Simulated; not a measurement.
BeSe in the h-MgO-type structure (no longer in that coordination), relaxed with r2SCAN in a PAW code: it is hexagonal, P6_3/mmc (No. 194); conventional cell a = 3.668 Å, c = 7.408 Å, 21.58 Å³ an atom. Be is surrounded by 3 Se at 2.12 Å; Se is surrounded by 3 Be at 2.12 Å. The primitive cell holds 4 atoms in 86.31 Å³. No spin polarisation. The prototype was imposed, so other structures may be more stable.

Computed values: PBE gives a gap of 3.36 eV and PBE0 (25 % exact exchange) 5.01 eV; one over PBE's mean ε∞ is 0.202. HSE06 (6×6×2) gives a least gap of 4.31 eV and a least direct gap of 4.57 eV.

Question: What is the density?

Answer: The cell holds 2 Be, 2 Se: M = 2×9.012 + 2×78.971 = 175.97 u in V = 86.31 Å³. ρ = 1.66054 × M/V = 1.66054 × 175.97/86.31 = 3.386 g/cm³, for the static r2SCAN lattice.

Question: Taking the gap as linear in the share of unscreened exchange, estimate the gap of the hybrid whose share is 1/ε∞.

Answer: The slope is (5.01 − 3.36)/0.25 = 6.60 eV per unit share, so E_g ≈ 3.36 + 6.60 × 0.202 = 4.69 eV. The run with that share gives 4.69 eV (6×6×2 mesh), 0.00 eV from the straight line.

Question: At what wavelength does absorption set in by HSE06, excitons left aside?

Answer: λ = 1239.84 eV nm/E: 288 nm for the least gap, where it needs phonons and is weak, and 271 nm for direct transitions. That lies in the ultraviolet, so by this gap the crystal is transparent to visible light.

Spin-orbit coupling is left out.

The meshes of the hybrids are coarse, so their gaps aren't converged to the digits shown.

Time and hardware: 8 timed runs behind this (inputs of 4 atoms) took 10 s to 6.8 min of wall time each (median 2.8 min), on 2 threads (processor not recorded). Among them: PBE band structure, 25 s; r2SCAN relaxation, 1.8 min; PBE relaxation, 3.6 min; PBE0 single point, 6.5 min; HSE06 single point, 6.8 min. The times give a sense of scale, and aren't a controlled comparison. The program was a development build.
